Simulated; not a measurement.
**Relaxing magnesium (omega (AlB2-type))**

These are results of an electronic-structure code, DFT, LDA (PW92), plane waves (420 eV) with PAW, scalar-relativistic, not measurements. (PAW data from PBE, frozen cores regenerated.)

k-point mesh 7×7×10, Fermi-Dirac smearing 0.1 eV, no spin polarisation. Cell and atoms relax.

Starting structure:

```cif
data_structure
_symmetry_space_group_name_H-M 'P 1'
_symmetry_Int_Tables_number 1
_cell_length_a 5.0828
_cell_length_b 5.0828
_cell_length_c 3.1158
_cell_angle_alpha 90.000
_cell_angle_beta 90.000
_cell_angle_gamma 120.000
_cell_volume 69.71
loop_
_atom_site_label
_atom_site_type_symbol
_atom_site_fract_x
_atom_site_fract_y
_atom_site_fract_z
_atom_site_occupancy
Mg1 Mg 0.00000 0.00000 0.00000 1
Mg2 Mg 0.33333 0.66667 0.50000 1
Mg3 Mg 0.66667 0.33333 0.50000 1
```

Q: The pressure at the start is -1.9 GPa. By how much does the volume change?

A: From 23.24 to 21.93 Å³ per atom, -5.6 %. The final cell has a = 5.005 Å, c = 3.033 Å (c/a = 0.606).

Q: How much energy does the relaxation gain?

A: 8.5 meV per atom.

Cost: the run behind this (3 atoms in its input) took 3.5 s of wall time on 2 threads of Intel Xeon Platinum 8488C (Sapphire Rapids). The host was shared with other jobs. The program was a development build.
